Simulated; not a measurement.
# Ga3Pt2: a short molecular-dynamics run

Aim: set Ga3Pt2 (a distorted structure, 10 atoms, not relaxed) in motion for 20 steps of 0.5 fs under a Langevin thermostat and barostat at 1200 K and 1 GPa, and see how temperature, energy and positions respond.

Method: DFT PBE, plane waves, PAW, scalar-relativistic, no spin polarisation.

**1. Starting point**

The cell holds 10 atoms (Ga6Pt4): a = 7.502 Å, b = 4.028 Å, c = 5.154 Å, α = 90.08°, β = 84.76°, γ = 89.73°.

Structure file:

```cif
data_structure
_symmetry_space_group_name_H-M 'P 1'
_symmetry_Int_Tables_number 1
_cell_length_a 7.5023
_cell_length_b 4.0283
_cell_length_c 5.1541
_cell_angle_alpha 90.081
_cell_angle_beta 84.760
_cell_angle_gamma 89.733
_cell_volume 155.11
loop_
_atom_site_label
_atom_site_type_symbol
_atom_site_fract_x
_atom_site_fract_y
_atom_site_fract_z
_atom_site_occupancy
Pt1 Pt 0.15741 0.47427 0.18359 1
Pt2 Pt 0.67402 0.98119 0.15365 1
Pt3 Pt 0.33629 0.01768 0.83235 1
Pt4 Pt 0.83948 0.51148 0.82390 1
Ga1 Ga 0.00502 0.01002 0.98175 1
Ga2 Ga 0.48475 0.48943 0.01736 1
Ga3 Ga 0.13535 0.49767 0.64061 1
Ga4 Ga 0.66395 0.02465 0.65212 1
Ga5 Ga 0.34714 0.99430 0.35798 1
Ga6 Ga 0.84506 0.51184 0.36472 1
```

**2. The run**

Input file input.yaml:

```yaml
crystal:
  lattice:
    - [6.482055, 3.762053, 0.337929]
    - [-2.005661, 3.493544, -0.003154]
    - [0.208933, 0.116166, 5.14857]
  atoms:
    - { symbol: Pt, position: [0.157411, 0.474271, 0.183589] }
    - { symbol: Pt, position: [0.674022, 0.981189, 0.153653] }
    - { symbol: Pt, position: [0.336291, 0.017676, 0.832355] }
    - { symbol: Pt, position: [0.839478, 0.511477, 0.823895] }
    - { symbol: Ga, position: [0.00502, 0.010024, 0.981747] }
    - { symbol: Ga, position: [0.484749, 0.48943, 0.017356] }
    - { symbol: Ga, position: [0.135349, 0.497675, 0.640608] }
    - { symbol: Ga, position: [0.663952, 0.024651, 0.652115] }
    - { symbol: Ga, position: [0.347142, 0.994299, 0.357984] }
    - { symbol: Ga, position: [0.845064, 0.511844, 0.364716] }
kpoints:
  mp_grid: { grid: [2, 4, 3] }
magnetization:
  spin_polarized: false
scf:
  occupations: { method: cold, width: 0.15 }
hamiltonian:
  pseudopotentials: { kind: paw }
  xc: pbe
basis:
  ecutwfc: 420
md:
  timestep: 0.5
  n_steps: 20
  ensemble: npt_langevin
  temperature: 1200.0
  initial_velocities: maxwell_boltzmann
  seed: 686079
  pressure: 1.0
```

Command:

```sh
$ dft run input.yaml --threads 2 --pin off --max-ram 2560MiB --backend cpu --events-out ev --progress --plain --runs-dir out
```

Log:

```text
Warning: md: disabling space-group detection — thermal motion breaks the input geometry's symmetry, so no spatial operation reduces the k-mesh or symmetrises the density; time reversal is kept, so that k and −k are solved as one point where they differ and the mesh holds both, and exact exchange and, on two spinor components, a DFT+U term hold to it where the run has them: on two components no moment then forms, and a state that bears one, which a typed moment (crystal.atoms[].spin; refused beside efield: under a hybrid functional) reaches, can lie lower, under hf by electronvolts; crystal.symmetry.detect: false (a key that needs symmetry detection or time reversal refuses this as the deck is read) with time_reversal: false beside it drops time reversal too
Warning: RAYON_NUM_THREADS=2 ignored (pool sized by the plan → 2); use --threads N
Engine: dft, aarch64-unknown-linux-gnu
Pseudopotentials: kind: paw
Pseudopotential: Pt, paw, valence charge 18, recommended cutoff 420 eV (normal), Pt.paw
Pseudopotential: Ga, paw, valence charge 13, recommended cutoff 420 eV (normal), Ga.paw
Functional definition: PBE
  parameter kappa = 0.804
  parameter beta = 0.06672455060314922
  exchange = pbe_x(kappa = kappa, mu = beta*pi^2/3)
  correlation = pbe_c(beta = beta)
Crystal: 10 atoms, lattice volume = 155.114 Å³
Basis set: ecut = 420 eV (smoothed over ±3.0 %; plane waves to 437.0 eV, density to 1747.9 eV), 3211 PW (Γ), exchange–correlation on 108×60×72 points (8 copies of the dense FFT grid, shifted against one another)
Bands: 90, of which v1, the nominal top of the filled ones, is band 75 counted from 1 (74 counted from 0)
Symmetry: 1 space group operations
k-points: 14 of 24 (time reversal used)
Non-local potential: Pt, projectors of the file, l = 0: 3, l = 1: 2, l = 2: 2, l = 3: 1
Non-local potential: Ga, projectors of the file, l = 0: 2, l = 1: 2, l = 2: 3, l = 3: 1
PAW form: soft (Blöchl's): semilocal exchange-correlation on the pseudo side does not see the compensation charge
PAW one-centre angular grid: Pt, 590 points (default); XC on 64 Gauss nodes
PAW one-centre angular grid: Ga, 590 points (default); XC on 64 Gauss nodes
Initial density: superposition of atomic densities (neutral atoms: chi_scale 0, normalization atom), corrected by the library's trained network
Initial wavefunctions: pseudopotential atomic-orbital guess
Functional: x = pbe(κ = 0.804, μ = 0.2195149727645171), c = pbe(β = 0.06672455060314922)
SCF iter   1: F=—  HF=-72794.487132 eV  |F-HF|=—  |Δ(HF+E_count)|=         —  Δρ=3.76e-3  dr2=2.06e-2  ethr=1.77e-3  ⟨swp⟩=5.7  Hψ=4519  notcnv=0  defer=18
preconditioner: auto → LDOS  [insulator: Δε(μ)=0.112 eV  Ē_g=14.345 eV  σ=0.150 eV  W_gap=0.53  n_scr=54 (ndim 8)  ℏωp=32.4 eV  f_vac=0.026  D(μ)=2.35/eV (n_scr^D=10)  ε∞_Penn≈6.1  β→1.0]
SCF iter   2: F=—  HF=-72794.490023 eV  |F-HF|=—  |Δ(HF+E_count)|=   2.89e-3  S|Δr|=    0.00e0  Δρ=2.46e-3  dr2=2.61e-2  ethr=1.37e-5  ⟨swp⟩=2.0  Hψ=2508  notcnv=0  defer=21
SCF iter   3: F=—  HF=-72794.483141 eV  |F-HF|=—  |Δ(HF+E_count)|=   6.88e-3  S|Δr|=    0.00e0  Δρ=7.81e-4  dr2=1.91e-3  ethr=1.37e-5  ⟨swp⟩=2.0  Hψ=2017  notcnv=0  defer=21
SCF iter   4: F=—  HF=-72794.482574 eV  |F-HF|=—  |Δ(HF+E_count)|=   5.67e-4  S|Δr|=    0.00e0  Δρ=1.37e-4  dr2=4.32e-5  ethr=1.27e-6  ⟨swp⟩=2.0  Hψ=1928  notcnv=0  defer=21
SCF iter   5: F=—  HF=-72794.482570 eV  |F-HF|=—  |Δ(HF+E_count)|=   4.14e-6  S|Δr|=    0.00e0  Δρ=4.59e-5  dr2=3.77e-6  ethr=2.88e-8  ⟨swp⟩=2.0  Hψ=2059  notcnv=0  defer=21
SCF iter   6: F=—  HF=-72794.482588 eV  |F-HF|=—  |Δ(HF+E_count)|=   1.77e-5  S|Δr|=    0.00e0  Δρ=9.99e-6  dr2=1.47e-7  ethr=2.51e-9  ⟨swp⟩=2.0  Hψ=2110  notcnv=0  defer=21
SCF iter   7: F=—  HF=-72794.482588 eV  |F-HF|=—  |Δ(HF+E_count)|=   3.51e-8  S|Δr|=    0.00e0  Δρ=3.20e-6  dr2=1.64e-8  ethr=9.78e-11  ⟨swp⟩=2.0  Hψ=2161  notcnv=0  defer=21
SCF iter   8: F=-72794.482588 eV  HF=-72794.482588 eV  |F-HF|=1.16e-10  |Δ(HF+E_count)|=  2.91e-10  S|Δr|=    0.00e0  Δρ=7.84e-7  dr2=7.10e-10  ethr=6.67e-12  ⟨swp⟩=4.1  Hψ=4475  notcnv=0
SCF 1 converged in 8 iterations: F = -72794.482588 eV  dr2 = 7.10e-10
md step     0: t =     0.00 fs  T =  1080.0 K  F+E_penalty+E_count = -72794.48258758 eV  E_kin = 1.396008 eV  conserved = -72792.64004248 eV  P_inst = 19.3527 GPa  V = 155.1137 Å³  selection 1  (8 SCF iters)
Crystal: 10 atoms, lattice volume = 155.129 Å³
Basis set: ecut = 420 eV (smoothed over ±3.0 %; plane waves to 437.0 eV, density to 1747.9 eV), 3213 PW (Γ), exchange–correlation on 108×60×72 points (8 copies of the dense FFT grid, shifted against one another)
Initial density: handed on by an earlier stage of this run
Initial wavefunctions: those handed on with the density
iter 1 solved again at ethr=1.84e-7 eV; its pass at ethr=3.10e-3 eV (dr2=2.75e-4 eV) is discarded
SCF iter   1: F=—  HF=-72794.475758 eV  |F-HF|=—  |Δ(HF+E_count)|=         —  Δρ=6.04e-4  dr2=3.07e-4  ethr=1.84e-7  ⟨swp⟩=3.0  Hψ=6041  notcnv=0
preconditioner: auto → LDOS  [insulator: Δε(μ)=0.106 eV  Ē_g=14.340 eV  σ=0.150 eV  W_gap=0.51  n_scr=54 (ndim 8)  ℏωp=32.4 eV  f_vac=0.027  D(μ)=2.43/eV (n_scr^D=12)  ε∞_Penn≈6.1  β→1.0]
SCF iter   2: F=—  HF=-72794.475826 eV  |F-HF|=—  |Δ(HF+E_count)|=   6.75e-5  S|Δr|=    0.00e0  Δρ=3.36e-4  dr2=4.26e-4  ethr=1.84e-7  ⟨swp⟩=2.0  Hψ=2259  notcnv=0
SCF iter   3: F=—  HF=-72794.475703 eV  |F-HF|=—  |Δ(HF+E_count)|=   1.22e-4  S|Δr|=    0.00e0  Δρ=5.58e-5  dr2=5.40e-6  ethr=1.84e-7  ⟨swp⟩=2.0  Hψ=2095  notcnv=0
SCF iter   4: F=—  HF=-72794.475706 eV  |F-HF|=—  |Δ(HF+E_count)|=   2.94e-6  S|Δr|=    0.00e0  Δρ=1.48e-5  dr2=4.32e-7  ethr=3.60e-9  ⟨swp⟩=2.1  Hψ=1739  notcnv=0
SCF iter   5: F=—  HF=-72794.475706 eV  |F-HF|=—  |Δ(HF+E_count)|=   2.24e-8  S|Δr|=    0.00e0  Δρ=5.21e-6  dr2=4.95e-8  ethr=2.88e-10  ⟨swp⟩=2.0  Hψ=2229  notcnv=0
SCF iter   6: F=-72794.475706 eV  HF=-72794.475706 eV  |F-HF|=3.10e-9  |Δ(HF+E_count)|=   7.20e-9  S|Δr|=    0.00e0  Δρ=1.67e-6  dr2=4.16e-9  ethr=6.67e-12  ⟨swp⟩=4.9  Hψ=4896  notcnv=0
SCF 2 converged in 6 iterations: F = -72794.475706 eV  dr2 = 4.16e-9
md step     1: t =     0.50 fs  T =  1035.7 K  F+E_penalty+E_count = -72794.47570632 eV  E_kin = 1.338808 eV  conserved = -72792.64004342 eV  P_inst = 19.3148 GPa  V = 155.1293 Å³  selection 1  (6 SCF iters)
Crystal: 10 atoms, lattice volume = 155.171 Å³
Basis set: ecut = 420 eV (smoothed over ±3.0 %; plane waves to 437.0 eV, density to 1747.9 eV), 3215 PW (Γ), exchange–correlation on 108×60×72 points (8 copies of the dense FFT grid, shifted against one another)
iter 1 solved again at ethr=1.79e-7 eV; its pass at ethr=3.10e-3 eV (dr2=2.68e-4 eV) is discarded
SCF iter   1: F=—  HF=-72794.470422 eV  |F-HF|=—  |Δ(HF+E_count)|=         —  Δρ=6.01e-4  dr2=3.00e-4  ethr=1.79e-7  ⟨swp⟩=3.0  Hψ=5986  notcnv=0
preconditioner: auto → LDOS  [insulator: Δε(μ)=0.107 eV  Ē_g=14.338 eV  σ=0.150 eV  W_gap=0.51  n_scr=54 (ndim 8)  ℏωp=32.4 eV  f_vac=0.027  D(μ)=2.43/eV (n_scr^D=12)  ε∞_Penn≈6.1  β→1.0]
```

**3. More of the same log**

Output, continued:

```text
SCF iter   2: F=—  HF=-72794.470487 eV  |F-HF|=—  |Δ(HF+E_count)|=   6.47e-5  S|Δr|=    0.00e0  Δρ=3.32e-4  dr2=4.12e-4  ethr=1.79e-7  ⟨swp⟩=2.0  Hψ=2259  notcnv=0
SCF iter   3: F=—  HF=-72794.470372 eV  |F-HF|=—  |Δ(HF+E_count)|=   1.15e-4  S|Δr|=    0.00e0  Δρ=5.68e-5  dr2=5.94e-6  ethr=1.79e-7  ⟨swp⟩=2.0  Hψ=2106  notcnv=0
SCF iter   4: F=—  HF=-72794.470368 eV  |F-HF|=—  |Δ(HF+E_count)|=   3.57e-6  S|Δr|=    0.00e0  Δρ=1.49e-5  dr2=4.38e-7  ethr=3.96e-9  ⟨swp⟩=2.1  Hψ=1783  notcnv=0
SCF iter   5: F=—  HF=-72794.470368 eV  |F-HF|=—  |Δ(HF+E_count)|=   2.38e-8  S|Δr|=    0.00e0  Δρ=5.14e-6  dr2=4.64e-8  ethr=2.92e-10  ⟨swp⟩=2.0  Hψ=2181  notcnv=0
SCF iter   6: F=-72794.470368 eV  HF=-72794.470368 eV  |F-HF|=3.20e-9  |Δ(HF+E_count)|=   6.29e-9  S|Δr|=    0.00e0  Δρ=1.69e-6  dr2=4.14e-9  ethr=6.67e-12  ⟨swp⟩=4.9  Hψ=4963  notcnv=0
SCF 3 converged in 6 iterations: F = -72794.470368 eV  dr2 = 4.14e-9
md step     2: t =     1.00 fs  T =  1066.6 K  F+E_penalty+E_count = -72794.47036826 eV  E_kin = 1.378668 eV  conserved = -72792.64004596 eV  P_inst = 19.3119 GPa  V = 155.1715 Å³  selection 1  (6 SCF iters)
[... from here on, the SCF cycles and remarks between the steps are left out ...]
md step     3: t =     1.50 fs  T =  1057.6 K  F+E_penalty+E_count = -72794.46816377 eV  E_kin = 1.366997 eV  conserved = -72792.64005269 eV  P_inst = 19.2315 GPa  V = 155.2453 Å³  selection 1  (6 SCF iters)
md step     4: t =     2.00 fs  T =  1083.2 K  F+E_penalty+E_count = -72794.46966430 eV  E_kin = 1.400111 eV  conserved = -72792.64005600 eV  P_inst = 19.1349 GPa  V = 155.3537 Å³  selection 1  (6 SCF iters)
md step     5: t =     2.50 fs  T =  1127.6 K  F+E_penalty+E_count = -72794.47398664 eV  E_kin = 1.457600 eV  conserved = -72792.64005912 eV  P_inst = 19.0174 GPa  V = 155.4902 Å³  selection 1  (4 SCF iters)
md step     6: t =     3.00 fs  T =  1201.6 K  F+E_penalty+E_count = -72794.48081295 eV  E_kin = 1.553211 eV  conserved = -72792.64007022 eV  P_inst = 18.8942 GPa  V = 155.6503 Å³  selection 1  (4 SCF iters)
md step     7: t =     3.50 fs  T =  1194.6 K  F+E_penalty+E_count = -72794.48846883 eV  E_kin = 1.544108 eV  conserved = -72792.64006636 eV  P_inst = 18.6884 GPa  V = 155.8190 Å³  selection 1  (4 SCF iters)
md step     8: t =     4.00 fs  T =  1254.5 K  F+E_penalty+E_count = -72794.49613064 eV  E_kin = 1.621513 eV  conserved = -72792.64006983 eV  P_inst = 18.5396 GPa  V = 155.9903 Å³  selection 1  (4 SCF iters)
md step     9: t =     4.50 fs  T =  1212.5 K  F+E_penalty+E_count = -72794.50605761 eV  E_kin = 1.567306 eV  conserved = -72792.64007896 eV  P_inst = 18.2705 GPa  V = 156.1846 Å³  selection 1  (4 SCF iters)
md step    10: t =     5.00 fs  T =  1178.6 K  F+E_penalty+E_count = -72794.52014254 eV  E_kin = 1.523394 eV  conserved = -72792.64008932 eV  P_inst = 17.9563 GPa  V = 156.4183 Å³  selection 1  (6 SCF iters)
md step    11: t =     5.50 fs  T =  1134.1 K  F+E_penalty+E_count = -72794.53600265 eV  E_kin = 1.465918 eV  conserved = -72792.64008958 eV  P_inst = 17.6050 GPa  V = 156.6754 Å³  selection 1  (4 SCF iters)
md step    12: t =     6.00 fs  T =  1121.2 K  F+E_penalty+E_count = -72794.55172356 eV  E_kin = 1.449201 eV  conserved = -72792.64008688 eV  P_inst = 17.2764 GPa  V = 156.9398 Å³  selection 1  (4 SCF iters)
md step    13: t =     6.50 fs  T =  1105.5 K  F+E_penalty+E_count = -72794.56849226 eV  E_kin = 1.429010 eV  conserved = -72792.64009454 eV  P_inst = 16.9311 GPa  V = 157.2164 Å³  selection 1  (4 SCF iters)
md step    14: t =     7.00 fs  T =  1143.5 K  F+E_penalty+E_count = -72794.58615507 eV  E_kin = 1.478128 eV  conserved = -72792.64009776 eV  P_inst = 16.6190 GPa  V = 157.5057 Å³  selection 1  (6 SCF iters)
md step    15: t =     7.50 fs  T =  1111.2 K  F+E_penalty+E_count = -72794.60396210 eV  E_kin = 1.436322 eV  conserved = -72792.64010371 eV  P_inst = 16.2349 GPa  V = 157.8071 Å³  selection 1  (6 SCF iters)
md step    16: t =     8.00 fs  T =  1084.3 K  F+E_penalty+E_count = -72794.62249177 eV  E_kin = 1.401517 eV  conserved = -72792.64010902 eV  P_inst = 15.8386 GPa  V = 158.1260 Å³  selection 1  (5 SCF iters)
md step    17: t =     8.50 fs  T =  1108.6 K  F+E_penalty+E_count = -72794.64194579 eV  E_kin = 1.432981 eV  conserved = -72792.64011463 eV  P_inst = 15.4769 GPa  V = 158.4543 Å³  selection 1  (4 SCF iters)
md step    18: t =     9.00 fs  T =  1106.1 K  F+E_penalty+E_count = -72794.66273733 eV  E_kin = 1.429790 eV  conserved = -72792.64012621 eV  P_inst = 15.0773 GPa  V = 158.7953 Å³  selection 1  (4 SCF iters)
md step    19: t =     9.50 fs  T =  1092.9 K  F+E_penalty+E_count = -72794.68420297 eV  E_kin = 1.412717 eV  conserved = -72792.64012973 eV  P_inst = 14.6554 GPa  V = 159.1495 Å³  selection 1  (4 SCF iters)
Crystal: 10 atoms, lattice volume = 159.510 Å³
Basis set: ecut = 420 eV (smoothed over ±3.0 %; plane waves to 437.0 eV, density to 1747.9 eV), 3299 PW (Γ), exchange–correlation on 108×60×72 points (8 copies of the dense FFT grid, shifted against one another)
iter 1 solved again at ethr=2.29e-7 eV; its pass at ethr=3.10e-3 eV (dr2=3.43e-4 eV) is discarded
SCF iter   1: F=—  HF=-72794.705891 eV  |F-HF|=—  |Δ(HF+E_count)|=         —  Δρ=6.12e-4  dr2=4.07e-4  ethr=2.29e-7  ⟨swp⟩=3.8  Hψ=6289  notcnv=0
preconditioner: auto → LDOS  [metal: Δε(μ)=0.056 eV  Ē_g=14.148 eV  σ=0.150 eV  W_gap=0.27  n_scr=54 (ndim 8)  ℏωp=31.9 eV  f_vac=0.028  D(μ)=2.15/eV (n_scr^D=10)  β→1.0]
SCF iter   2: F=—  HF=-72794.705947 eV  |F-HF|=—  |Δ(HF+E_count)|=   5.53e-5  S|Δr|=    0.00e0  Δρ=3.94e-4  dr2=4.73e-4  ethr=2.29e-7  ⟨swp⟩=2.1  Hψ=2190  notcnv=0
SCF iter   3: F=—  HF=-72794.705817 eV  |F-HF|=—  |Δ(HF+E_count)|=   1.29e-4  S|Δr|=    0.00e0  Δρ=7.44e-5  dr2=1.35e-5  ethr=2.29e-7  ⟨swp⟩=2.0  Hψ=2159  notcnv=0
SCF iter   4: F=—  HF=-72794.705814 eV  |F-HF|=—  |Δ(HF+E_count)|=   3.40e-6  S|Δr|=    0.00e0  Δρ=1.95e-5  dr2=9.87e-7  ethr=9.03e-9  ⟨swp⟩=2.0  Hψ=2185  notcnv=0
SCF iter   5: F=—  HF=-72794.705813 eV  |F-HF|=—  |Δ(HF+E_count)|=   7.07e-7  S|Δr|=    0.00e0  Δρ=4.81e-6  dr2=3.25e-8  ethr=6.58e-10  ⟨swp⟩=2.0  Hψ=2162  notcnv=0
SCF iter   6: F=-72794.705813 eV  HF=-72794.705813 eV  |F-HF|=1.54e-9  |Δ(HF+E_count)|=   9.76e-9  S|Δr|=    0.00e0  Δρ=1.60e-6  dr2=4.10e-9  ethr=6.67e-12  ⟨swp⟩=5.0  Hψ=5117  notcnv=0
SCF 21 converged in 6 iterations: F = -72794.705813 eV  dr2 = 4.10e-9
md step    20: t =    10.00 fs  T =  1029.3 K  F+E_penalty+E_count = -72794.70581316 eV  E_kin = 1.330497 eV  conserved = -72792.64013034 eV  P_inst = 14.1857 GPa  V = 159.5103 Å³  selection 1  (6 SCF iters)
Basis set: ecut = 420 eV, 3109 PW (Γ), exchange–correlation on 108×60×72 points (8 copies of the dense FFT grid, shifted against one another)
Initial wavefunctions: pseudopotential atomic-orbital guess (no wavefunctions were taken with the density)
iter 1 solved again at ethr=6.78e-8 eV; its pass at ethr=3.10e-3 eV (dr2=1.02e-4 eV) is discarded
SCF iter   1: F=—  HF=-72794.705721 eV  |F-HF|=—  |Δ(HF+E_count)|=         —  Δρ=4.85e-6  dr2=1.04e-8  ethr=6.78e-8  ⟨swp⟩=3.9  Hψ=7988  notcnv=0
eigensolver tolerance schedule: the retry pair's looser diagonalisation over-reported the residual by 9797.69 of it (diagonalisation noise at 0.27 of the residual, at the tolerance the schedule requests for it); recorded, not acted on — ethr = c·dr2/N_el stays at c = 1.0e-1
preconditioner: auto → LDOS  [metal: Δε(μ)=0.057 eV  Ē_g=14.148 eV  σ=0.150 eV  W_gap=0.28  n_scr=54 (ndim 8)  ℏωp=31.9 eV  f_vac=0.028  D(μ)=2.14/eV (n_scr^D=10)  β→1.0]
SCF iter   2: F=—  HF=-72794.705761 eV  |F-HF|=—  |Δ(HF+E_count)|=   3.92e-5  S|Δr|=    0.00e0  Δρ=1.91e-6  dr2=7.57e-9  ethr=6.67e-12  ⟨swp⟩=3.0  Hψ=5727  notcnv=0
SCF iter   3: F=-72794.705761 eV  HF=-72794.705761 eV  |F-HF|=2.98e-9  |Δ(HF+E_count)|=   1.75e-9  S|Δr|=    0.00e0  Δρ=9.86e-7  dr2=2.39e-9  ethr=5.04e-12  ⟨swp⟩=2.1  Hψ=4580  notcnv=0
SCF 22 converged in 3 iterations: F = -72794.705761 eV  dr2 = 2.39e-9
SCF converged after 3 iterations
Stability not checked: this state was not tested for a lower state beside it, because cold or Methfessel-Paxton smearing, or corrected tetrahedra, fill the levels in a way that the test cannot read (fill_not_monotonic; see scf.lower_state_search)
Free energy (F): -72794.705761 eV
Harris-Foulkes:  -72794.705761 eV  (|F-HF|=2.98e-9)
Internal energy: -72794.710397 eV  (E = F + TS)
E sigma→0 (E₀):  -72794.707306 eV
Entropy (-TS):   0.004637 eV (0.464 meV/atom)
Fermi energy:    16.152716 eV
--- Per-component energies (eV) ---
  E_band       = -818.394364
  E_kinetic    = 3266.832605
  E_local      = -17880.256240  (includes V_loc(G=0)·N_el)
  E_nonlocal   = 3348.737884
  E_hartree    = 7825.662524
  E_xc         = -1471.454790
  E_vxc        = -1572.792215  (∫ρ·V_xc dr)
  E_paw        = -49754.998036  (= ΣΔE_a)
  E_vpaw       = -3632.241347  (= ΣTr[D̂ρ^β])
  E_aug_tail   = 0.000110  (compensation charges beyond the density's cutoff)
  E_ewald      = -18129.234455
  E_smearing   = 0.004637  (= −TS)
  E_closure    = -0.000000  (closes the sum)
  Σ components = -72794.705761   (vs F -72794.705761, Δ=0.00e0)
--- Forces (eV/Å), atoms counted from 1 ---
  atom   1  Pt    -0.17700954     0.81550264    -0.58393320
  atom   2  Pt    -0.49103443     0.33399632     0.21006309
  atom   3  Pt     0.29703050    -0.97962684     0.18640074
  atom   4  Pt    -1.15663490    -0.66116778     2.12501518
  atom   5  Ga     0.19421335    -1.09194079     0.60023733
  atom   6  Ga     0.71812746     1.50421265    -0.03455702
  atom   7  Ga     1.64503584     1.36153080    -0.26759340
  atom   8  Ga     0.12636671    -0.03846272    -0.09979289
  atom   9  Ga    -0.61574133    -0.70209687    -0.16921951
  atom  10  Ga    -0.54034612    -0.54193914    -1.96661470
  max |Σ_I F_I| component: 8.27e-6 eV/Å
--- Stress (GPa, compression-positive) ---
       12.950481       0.559670      -5.971064
        0.559670      11.210016      -1.348486
       -5.971064      -1.348486      15.725240
  P = ⅓ Tr σ = 13.2952 GPa (132.952 kbar)
--- MD trajectory: 20 steps, t = 0.0 → 10.0 fs ---
  final state: T = 1029.3 K   F+E_penalty+E_count = -72794.70581316 eV   E_kin = 1.330497 eV
  conserved energy: peak-to-peak 8.787e-5 eV (8.787e-6 eV/atom) over 10.0 fs
  cell: V = 159.5103 Å³ at the end; means of 21 rows, the approach among them: V = 156.7498 Å³, P_inst = 17.5053 GPa
  mean static stress (GPa): xx 16.3090  yy 14.4875  zz 18.7584  yz -1.2867  xz -6.4297  xy 0.8622
  the result is of one more SCF, on plane waves selected at the last cell: its energy does not rank with the rows'
```

It took 2.6 min on 2 threads of Arm Neoverse V2, shared host; peak memory 0.64 GiB.

[end of part 1 of 2]
